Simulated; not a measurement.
## Structures of Na$_{3}$Fe: which is lowest?

Plane-wave DFT with scalar-relativistic PAW potentials, cutoff 420 eV, Γ-centred meshes chosen by cell and gap, Gaussian smearing with energies taken to zero width. Every cell was relaxed (cell and atoms) in a run of its own, within the symmetry of its start. Functional: PBE.

Relaxed structures (starts from databases or built by putting these elements on another compound's sites):
A. Pm-3m, 4 atoms in the computed cell, a = 5.920 Å; sites (symmetry × multiplicity) Na 4/mm.m × 3, Fe m-3m × 1; start: built
B. P6_3/mmc, 8 atoms in the computed cell, a = 6.819 Å, c = 5.422 Å; sites (symmetry × multiplicity) Na mm2 × 6, Fe -6m2 × 2; start: built
C. Pm-3n, 8 atoms in the computed cell, a = 6.018 Å; sites (symmetry × multiplicity) Na -4m.2 × 6, Fe m-3. × 2; start: built

Q: Rank them by energy. Could pressure change the order?

A:
| structure | group | E − E(lowest) (meV/atom) | V (Å³/atom) | gap on mesh (eV) |
| --- | --- | --- | --- | --- |
| B | P6_3/mmc | 0.0 | 27.30 | 0.00 |
| C | Pm-3n | 16.1 | 27.24 | 0.00 |
| A | Pm-3m | 256 | 51.86 | 0.00 |

B is lowest, 16 meV/atom under C. The two lowest differ in volume by under 3 %, too little for a first-order estimate of what pressure does to that pair (other pairs aren't weighed here); with rigid cells even 3 % in favour of the higher one would need about 3 GPa. Other structures may lie lower than all of these, and vibrations aren't counted.

Only parallel moments were tried here. Magnetic cells started from one order each; another order can shift an energy by tens of meV per atom.

Cost: 3 timed runs behind this (PBE cell relaxation; inputs of 4 to 8 atoms) took 58 s to 3.9 min of wall time each, on one thread of Arm Neoverse V1 or Arm Neoverse V2. Launch command: `dft run input.yaml --threads 1 --pin off --max-ram 2560MiB --backend cpu --events-out ev --progress --plain --runs-dir out`. The hosts were shared, and the program was a development build.
